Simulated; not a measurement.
The elements of this relaxed trial crystal are hidden behind letters.

```
lattice vectors (Å)
   0.0000    4.0942    4.0942
   4.0942    0.0000    4.0942
   4.0942    4.0942    0.0000
fractional positions
X 0.5000 0.5000 0.5000
Z 0.2500 0.2500 0.2500
Z 0.0000 0.0000 0.0000
```

The calculation used an electronic-structure code, DFT PBE, scalar-relativistic, plane waves, PAW. Settings of the last relaxation (3-atom cell): 420 eV, 6×6×6 k points, Gaussian smearing of 0.02 eV, no spin polarisation.

* Space group: F-43m (No. 216)
* Conventional cell: a = 8.188 Å
* Volume per atom: 45.75 Å³
* Density: 4.13 g/cm³
* Formation energy: −1.194 eV/atom
* Gap on the 6×6×6 mesh of the 3-atom cell: 1.82 eV

Energies are uncorrected and count from the elements' standard states at the same level.

Q: X is an s-block element of period 5 and Z is a p-block element of period 5. Which elements are they?

A: X = Sr, Z = I, so the formula is SrI2. Density times volume gives a mean mass of 4.13 × 45.75/1.6605 = 113.8 u per atom, and this set has 113.8 u. Among the elements that the hints allow, noble gases aside, only these give it. Sr has 4 I at 3.55 Å and 6 I at 4.09 Å; I on its first site is surrounded by 4 I at 3.55 Å and 4 Sr at 3.55 Å; I on its second site has 4 I at 3.55 Å and 6 Sr at 4.09 Å.

These runs have no spin–orbit coupling, which can matter for I. Kohn–Sham gaps at this level usually fall short of measured ones. The missing spin–orbit coupling can work the other way here. Symmetry constrained the relaxation, so the result can be a saddle point. Another cell of SrI2 relaxed alike, in P4/mmm, lies 0.40 eV/atom lower, so this cell isn't the stable form at this level.

Wall-clock times with 3 atoms in the input, where recorded: PBE single point, 0.88 s; PBE cell relaxation (3 runs), 3 to 6.8 s each. They ran on one thread of AMD EPYC 9R45 (Zen 5). Launch command: `dft run input.yaml --threads 1 --pin off --max-ram 2560MiB --backend cpu --events-out ev --progress --plain --runs-dir out`. Each time covers all that its run computed. The hosts were shared, and the program was a development build.
